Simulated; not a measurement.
Computed with DFT PBE, scalar-relativistic, plane waves, PAW. Settings: cutoff 420 eV, Γ-centred meshes spaced at most about 0.3 Å⁻¹, and about 0.25 Å⁻¹ or finer for metals (2π included), Gaussian smearing. No spin polarisation.

Temperature and zero-point effects are left out.

Compare these two cells of Be₂Ge, each relaxed at this level.

A. Space group P4_2/mnm (No. 136), tetragonal, a = 4.872 Å, c = 3.807 Å. Be has 3 Ge at 2.23–2.26 Å and 1 Be at 2.42 Å; Ge is surrounded by 6 Be at 2.23–2.26 Å.

B. Space group Fm-3m (No. 225), cubic, a = 5.371 Å. Be is surrounded by 4 Ge at 2.33 Å and 6 Be at 2.69 Å; around Ge lie 8 Be at 2.33 Å.

**Question.** Which form is favoured at zero pressure, and by what margin per atom?

**Answer.** B is lower, by 0.32 eV/atom. A has the anti-rutile type, space group P4_2/mnm (No. 136), 15.1 Å³/atom and no gap on its mesh; B has the anti-fluorite type, space group Fm-3m (No. 225), 12.9 Å³/atom and no gap. Counting Ge atoms around Be (those within 1.25 times the shortest such distance or 1.15 times the sum of covalent radii), A has Be 3 and B has Be 4. The denser one is the lower, and pressure would at first widen the difference. Even the lower one lies +0.25 eV/atom against the reference forms of the elements (uncorrected), so neither is stable at this level. Both come from invented guesses.

The zero gap of Fm-3m may come from the functional, which often closes small gaps. Cells relaxed within their symmetry can be saddle points.
